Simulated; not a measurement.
**Equation of state of magnesium, fcc**

These are results of DFT, PBE, plane waves (420 eV) with PAW, scalar-relativistic, not measurements.

The cell is scaled uniformly from the relaxed one, with fractional coordinates and shape fixed. Energies are extrapolated to zero smearing, pressures are those at the given smearing. Magnetic state: spin not included.

```csv
V (Å³/atom),E − E₀ (meV/atom),P (GPa)
20.378,45.4,5.80
21.305,18.8,3.48
22.231,4.4,1.58
23.157,0.0,0.02
24.084,3.8,-1.26
25.010,14.3,-2.30
25.936,30.2,-3.16
```

(1) Fit a third-order Birch-Murnaghan equation.

Answers

(1) V₀ = 23.16 Å³/atom, B₀ = 35 GPa, B₀′ = 4.0.

Cost: 7 timed runs behind this (PBE equation of state) took 1.6 to 3.1 s of wall time each (median 2.6 s), on one thread of Intel Xeon Platinum 8259CL (Skylake/Cascade Lake). Shared hosts; development build.
